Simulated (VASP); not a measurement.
SiRh, 8 atoms in the cell. Symmetry: Pnma, No. 62, orthorhombic system. The conventional cell has a = 5.438 Å, b = 3.142 Å, c = 6.137 Å, α = 90.00°, β = 90.00°, γ = 90.00°. Si (site symmetry m) has 6 Rh at 2.36 to 2.48 Å as nearest neighbours. Around Rh (site symmetry m) lie 6 Si at 2.36 to 2.48 Å. The cell was built by a generator and needn't be a form met in nature.

- Program: VASP 6.6.1
- Task: single point
- Functional: r2SCAN
- Potentials or basis: VASP PAW PBE potentials, release 64 (Si, Rh_pv)
- Cutoff: 520 eV
- k mesh: 4 × 6 × 3
- Occupations: fermi-dirac, width 0.1 eV
- Spin: collinear spin, typed start
- Starting moments: [0.2, 0.2, 0.2, 0.2, 0.2, 0.2, 0.2, 0.2] μB
- Dipole correction: no
- Further INCAR settings: ALGO = Normal; EDIFF = 1e-07; NBANDS = 52

Potentials or basis: VASP PAW PBE potentials, release 64 (Si, Rh_pv).

Run with:

```bash
$ cat potpaw_PBE.64/Si/POTCAR potpaw_PBE.64/Rh_pv/POTCAR > POTCAR
$ cp INCAR.step1 INCAR
$ mpirun -np 1 vasp_std > vasp.out
$ cp INCAR.step2 INCAR
$ mpirun -np 1 vasp_std > vasp.out
```

Hardware: 1 thread of Intel(R) Xeon(R) Platinum 8375C CPU @ 2.90GHz (Ice Lake), on a shared host.

Estimate the wall time of this run.

Run time: 20 min on 1 thread of Intel(R) Xeon(R) Platinum 8375C CPU @ 2.90GHz (Ice Lake), on a shared host, peak memory 0.37 GiB. Counts: scf iterations 13, k points 24.
